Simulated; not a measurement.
A relaxation computed with an electronic-structure code, from input to last step.

```yaml
crystal:
  lattice:
    - [4.3628581338, -2.4939507447, -4.8611257691]
    - [4.1157635976, -2.5309951263, 4.6495255009]
    - [-1.4324427994, -7.5709152447, 0.0686848107]
  atoms:
    - { symbol: Mg, position: [0.952349602, 0.2112297801, 0.3691367861] }
    - { symbol: Mg, position: [0.5316338455, 0.8024082872, 0.9805027726] }
    - { symbol: Mg, position: [0.0412783709, 0.8150280419, 0.6094601035] }
    - { symbol: Mg, position: [0.1637951936, 0.9039401776, 0.1925544301] }
    - { symbol: Mg, position: [0.6388748278, 0.4247006356, 0.2038652137] }
    - { symbol: Mn, position: [0.6400950297, 0.862788539, 0.6080683351], spin: -3.76 }
    - { symbol: Mn, position: [0.0840273739, 0.2847676363, 0.9679341613], spin: -3.69 }
    - { symbol: Mn, position: [0.3559264462, 0.5954353505, 0.8080562348], spin: 3.63 }
    - { symbol: Mn, position: [0.3695848531, 0.1142303831, 0.4192844566], spin: 3.76 }
    - { symbol: Mn, position: [0.4590837829, 0.2304293208, 0.0076158833], spin: 3.58 }
    - { symbol: Ru, position: [0.2521995472, 0.4747264768, 0.1936262439], spin: 0.18 }
    - { symbol: Ru, position: [0.8471660559, 0.0593769453, 0.8131074724] }
    - { symbol: Ru, position: [0.8255205002, 0.6296625575, 0.3980988947] }
    - { symbol: Ru, position: [0.7534575265, 0.5064765956, 0.8193391041] }
    - { symbol: Ru, position: [0.2674452178, 0.0163578592, 0.7890898431], spin: 0.15 }
    - { symbol: Sn, position: [0.0972215842, 0.3820803024, 0.5989518333] }
    - { symbol: Sn, position: [0.4277216217, 0.6931841799, 0.4117508196] }
    - { symbol: Sn, position: [0.7458079671, 0.0170172201, 0.1811689024] }
    - { symbol: Sn, position: [0.5897060936, 0.2807217238, 0.6322472448] }
    - { symbol: Sn, position: [0.9769144589, 0.6804824689, 0.0084923922] }
  symmetry: { detect: false }
basis:
  ecutwfc: 420
kpoints:
  mp_grid: { grid: [3, 3, 3] }
hamiltonian:
  xc: pbe
scf:
  occupations: { method: gaussian, width: 0.1 }
  lower_state_search: "off"
output:
  forces: true
  stress: true
  eigenvalues: true
  populations: true
magnetization:
  spin_polarized: true
relax:
  adjacent_minimum: "off"
  f_tol: 0.04
  max_steps: 25
  cell: { stress_tol: 0.3 }
```

```bash
dft run input.yaml --threads 4 --pin off --max-ram 9216MiB --backend cpu --events-out ev --progress --plain --runs-dir out
```

These are results of an electronic-structure code, DFT PBE, scalar-relativistic, plane waves, PAW, not measurements.

Of 4 frames 3 are shown, positions in Å and forces in eV/Å; the SCF threshold varies from step to step. Steps run on the plane waves of an earlier cell, with a Pulay correction in the pressure. The basis is chosen afresh for the last frame, the zero of the energies, and at times for earlier ones too; energy and pressure step there, also at an unchanged geometry.

```xyz
20
Lattice="4.3629 -2.4940 -4.8611 4.1158 -2.5310 4.6495 -1.4324 -7.5709 0.0687" Properties=species:S:1:pos:R:3:forces:R:3 pbc="T T T" step=1 free_energy_over_end_meV_per_atom=1.03 pressure_GPa=0.14
Mg    4.4956   -5.7044   -3.6220   -0.0266   -0.0143    0.0089
Mg    4.2175  -10.7801    1.2138    0.0132    0.0223   -0.0218
Mg    2.6615   -6.7799    3.6307   -0.0069    0.0032   -0.0190
Mg    4.1592   -4.1542    3.4199    0.0096    0.0068   -0.0145
Mg    4.2433   -4.2117   -1.1170    0.0202    0.0283   -0.0135
Mn    5.4727   -8.3837    0.9417    0.0129   -0.0391   -0.0177
Mn    0.1521   -8.2585    0.9820   -0.0161   -0.0044    0.0391
Mn    2.8460   -8.5124    1.0938    0.0057    0.0409   -0.0085
Mn    1.4820   -4.3852   -1.2367   -0.0834    0.0539    0.0040
Mn    2.9404   -1.7858   -1.1598   -0.0491   -0.0108   -0.0041
Ru    2.7768   -3.2964    0.9946    0.0001   -0.0820    0.0601
Ru    2.7757   -8.4190   -3.7863    0.0012   -0.1905   -0.0086
Ru    5.6229   -6.6665   -1.0580    0.0389   -0.0291   -0.0591
Ru    4.1981   -9.3641   -1.2515    0.0636    0.0845    0.0453
Ru    0.1038   -6.6825   -1.1698   -0.0327    0.1701    0.0892
Sn    1.1388   -5.7441    1.3450   -0.0613   -0.0799    0.0044
Sn    4.1293   -5.9385    1.1721    0.0500    0.0387   -0.0080
Sn    3.0644   -3.2747   -3.5339    0.0203    0.0256    0.0014
Sn    2.8225   -6.9679   -1.5180    0.0276   -0.0706   -0.0517
Sn    7.0507   -4.2230   -1.5844    0.0128    0.0467   -0.0260
20
Lattice="4.3693 -2.5151 -4.8753 4.1062 -2.5362 4.6407 -1.4222 -7.5934 0.0586" Properties=species:S:1:pos:R:3:forces:R:3 pbc="T T T" step=2 free_energy_over_end_meV_per_atom=0.40 pressure_GPa=0.00
Mg    4.4954   -5.7499   -3.6380    0.0430    0.0395   -0.0016
Mg    4.2260  -10.7967    1.1981    0.0315    0.0191    0.0029
Mg    2.6583   -6.8016    3.6197    0.0185    0.0412   -0.0255
Mg    4.1571   -4.1568    3.4038   -0.0565   -0.0081    0.0142
Mg    4.2508   -4.2202   -1.1312    0.0050   -0.0249   -0.0166
Mn    5.4860   -8.4121    0.9166   -0.0381    0.0285   -0.0199
Mn    0.1537   -8.2926    0.9727   -0.0155   -0.0031    0.0011
Mn    2.8540   -8.5275    1.0721    0.0083    0.0493   -0.0058
Mn    1.4710   -4.3793   -1.2414    0.0175   -0.0470    0.0585
Mn    2.9314   -1.8041   -1.1608   -0.0175   -0.0380    0.0050
Ru    2.7755   -3.3241    0.9984    0.0155   -0.0185   -0.0248
Ru    2.7829   -8.5035   -3.8143    0.0350   -0.0168   -0.0084
Ru    5.6390   -6.7015   -1.0996   -0.0452    0.0153    0.0153
Ru    4.2146   -9.3848   -1.2615    0.0037   -0.0516    0.0801
Ru    0.1062   -6.6689   -1.1616    0.0734    0.0068   -0.0644
Sn    1.1268   -5.7844    1.3394    0.1481    0.0526   -0.0342
Sn    4.1571   -5.9461    1.1434   -0.1694   -0.0237   -0.0212
Sn    3.0678   -3.3084   -3.5438   -0.0033    0.0126   -0.0531
Sn    2.8278   -7.0194   -1.5617   -0.0537    0.0379    0.0647
Sn    7.0528   -4.2346   -1.6166   -0.0002   -0.0710    0.0337
20
Lattice="4.3745 -2.5112 -4.8737 4.1034 -2.5399 4.6363 -1.4226 -7.5935 0.0659" Properties=species:S:1:pos:R:3:forces:R:3 pbc="T T T" step=4 free_energy_over_end_meV_per_atom=0.00 pressure_GPa=0.03
Mg    4.5078   -5.7422   -3.6342    0.0182    0.0072    0.0124
Mg    4.2327  -10.7959    1.2024    0.0124    0.0003    0.0062
Mg    2.6578   -6.8009    3.6222   -0.0030   -0.0041    0.0078
Mg    4.1482   -4.1616    3.4016   -0.0076   -0.0095   -0.0057
Mg    4.2530   -4.2217   -1.1344    0.0094   -0.0054   -0.0032
Mn    5.4831   -8.4076    0.9186   -0.0204    0.0282   -0.0069
Mn    0.1539   -8.2903    0.9786   -0.0109    0.0098    0.0041
Mn    2.8527   -8.5268    1.0769    0.0044    0.0175    0.0008
Mn    1.4720   -4.3795   -1.2358    0.0051   -0.0134    0.0147
Mn    2.9300   -1.8081   -1.1614    0.0022   -0.0228    0.0119
Ru    2.7807   -3.3276    0.9956    0.0025    0.0022   -0.0044
Ru    2.7965   -8.5026   -3.8072    0.0294   -0.0262   -0.0131
Ru    5.6311   -6.6997   -1.0967   -0.0080    0.0091    0.0041
Ru    4.2189   -9.3870   -1.2506   -0.0038   -0.0236    0.0304
Ru    0.1123   -6.6642   -1.1599    0.0268    0.0003   -0.0342
Sn    1.1399   -5.7819    1.3411   -0.0021    0.0330   -0.0028
Sn    4.1352   -5.9504    1.1412    0.0147    0.0067   -0.0087
Sn    3.0697   -3.3039   -3.5481   -0.0347   -0.0065    0.0002
Sn    2.8251   -7.0192   -1.5518   -0.0229   -0.0039   -0.0183
Sn    7.0568   -4.2396   -1.6155   -0.0118    0.0010    0.0046
```

The run took 2.9 min on 4 threads of Intel(R) Xeon(R) 6975P-C (Granite Rapids), with other jobs on the host, peak memory 2.4 GiB.

The k mesh is coarse.